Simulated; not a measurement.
**AuCu3-type CaPb3**

Method: PBE, scalar-relativistic; no spin polarisation; PAW, 420 eV, 8×8×8 k-mesh, Gaussian smearing of 0.05 eV. The datasets are the program's generated set soft_2.

```
Ca Pb
1.0
     4.96501    0.00000    0.00000
     0.00000    4.96501    0.00000
     0.00000    0.00000    4.96501
Ca Pb
1 3
Cartesian
  0.0000 0.0000 0.0000
  0.0000 2.4825 2.4825
  2.4825 2.4825 0.0000
  2.4825 0.0000 2.4825
```

The compound is reported in the structure type of the start.

The cell has space group Pm-3m (read at 0.01 Å). In it the stress is 0.00, 0.00, 0.00, 0.00, 0.00, 0.00 GPa and the largest force component 0.000 eV/Å. Each change below starts from this cell, without further relaxation. Stress is in GPa, positive in compression, in the order xx, yy, zz, yz, xz, xy; energies are counted from the cell above and are free energies with the smearing's entropy, which match forces and stress in a metal.

Q: What happens when atom 3 (Pb) is moved by 0.12 Å along x?

A: The energy changes by 13.1 meV per cell, and the force on it along the shift is -0.222 eV/Å (−F/u = 1.85 eV/Å²). Stress: 0.03, 0.13, 0.08, 0.00, 0.00, 0.00.
| atom | Fx (eV/Å) | Fy | Fz |
| --- | --- | --- | --- |
| Ca1 | 0.179 | 0.000 | 0.000 |
| Pb2 | 0.035 | 0.000 | 0.000 |
| Pb3 | -0.222 | 0.000 | 0.000 |
| Pb4 | 0.009 | 0.000 | 0.000 |
In a harmonic crystal the energy would rise by −½F·u = ½ × 1.85 × 0.12² eV = 13.3 meV, which matches.

Q: What happens when atom 1 (Ca) is moved by 0.12 Å along x?

A: The energy changes by 19.2 meV per cell, and the force on it along the shift is -0.321 eV/Å (−F/u = 2.67 eV/Å²). Stress: 0.04, 0.08, 0.08, 0.00, 0.00, 0.00.
```
atom  Fx (eV/Å)     Fy     Fz
 Ca1     -0.321  0.000  0.000
 Pb2     -0.040  0.000  0.000
 Pb3      0.180  0.000  0.000
 Pb4      0.180  0.000  0.000
```
In a harmonic crystal the energy would rise by −½F·u = ½ × 2.67 × 0.12² eV = 19.2 meV, which matches.

Q: A single strain component, atoms carried along, gave the stress 0.05, 0.00, 0.05, 0.00, -0.58, 0.00. Which component, and about how large?

A: An engineering strain of 3 % in xz; the energy changes by 6.6 meV per cell.

Q: What stress follows from an engineering strain of 1 % in xx, atoms carried along?

A: -0.46, -0.32, -0.32, 0.00, 0.00, 0.00 GPa; the energy changes by 1.7 meV per cell.
The change of the stress over the strain gives a clamped-atom stiffness of about 46 GPa for this component, a secant value that lies under the elastic constant in tension and over it in compression, by several per cent for each per cent of strain.
In a harmonic crystal the energy would rise by V(½Cε² − σ₀ε), with σ₀ the stress of the unstrained cell, = 1.7 meV, which matches.

Q: All atoms and the cell are disturbed at random:
```
CELL_PARAMETERS angstrom
5.03665 0.00020 0.02001
0.00020 4.97448 0.02331
0.02001 0.02331 4.96900
ATOMIC_POSITIONS crystal
Ca 0.00553 0.00195 0.99792
Pb 0.99154 0.52062 0.50046
Pb 0.48920 0.49346 0.00920
Pb 0.51373 0.98397 0.49243
```
Give the energy change, the stress and the forces.

A: 27.1 meV per cell; stress -0.58, -0.34, -0.35, -0.16, -0.17, -0.17 GPa.
```tsv
atom	Fx (eV/Å)	Fy	Fz
Ca1	-0.036	0.096	-0.044
Pb2	0.038	-0.216	0.002
Pb3	0.128	0.061	-0.020
Pb4	-0.130	0.058	0.063
```

Q: All atoms and the cell are disturbed at random:
```xyz
4
Lattice="4.8599 -0.0458 -0.0483 -0.0458 5.0278 -0.0340 -0.0483 -0.0340 4.9660" Properties=species:S:1:pos:R:3 pbc="T T T"
Ca   -0.0120   -0.0350    0.0064
Pb   -0.0605    2.4953    2.4797
Pb    2.4783    2.4778   -0.0036
Pb    2.3600    0.0100    2.4013
```
Give the energy change, the stress and the forces.

A: 28.6 meV per cell; stress 1.03, 0.09, 0.38, 0.21, 0.51, 0.40 GPa.
| atom | Fx (eV/Å) | Fy | Fz |
| --- | --- | --- | --- |
| Ca1 | 0.063 | 0.073 | -0.112 |
| Pb2 | 0.031 | -0.028 | 0.011 |
| Pb3 | -0.174 | -0.030 | -0.043 |
| Pb4 | 0.080 | -0.015 | 0.144 |

Spin–orbit coupling, which matters for such heavy elements, is left out.

The restoring forces come mainly from the Ca–Pb contacts. When Pb3 moves, Ca takes up 0.179 eV/Å but Pb2 only 0.035 eV/Å, although both sublattices surround Pb3 at the same distance and in equivalent geometry. Size is the probable reason: Ca is large for a site in a close-packed Pb framework, so its contacts are compressed, while Pb–Pb bonding through broad p bands is softer. The backward force on Pb2 when Ca moves at right angles to their contacts fits such repulsion, though charge transfer from Ca to Pb may also contribute.

Elastically, the lattice resists a change of volume much more than a change of shape, and tetragonal shear is softer than xz shear, as is common in close-packed metals with largely non-directional cohesion. Because every atom sits on an inversion centre, homogeneous strain causes no internal displacement to first order, so the clamped-atom stiffness is also the relaxed one in the linear limit. The distortions tested all raise the energy, but they leave phonons away from the zone centre unexamined.

Timing: 7 timed runs behind this (PBE single point; inputs of 4 atoms) needed 8.2 to 48 s of wall time each (median 29 s), on 2 threads of Arm Neoverse V1. Launch command: `dft run input.yaml --threads 2 --pin off --max-ram 2662MiB --backend cpu --events-out ev --progress --plain --runs-dir out`. The hosts were shared, and the program was a development build.
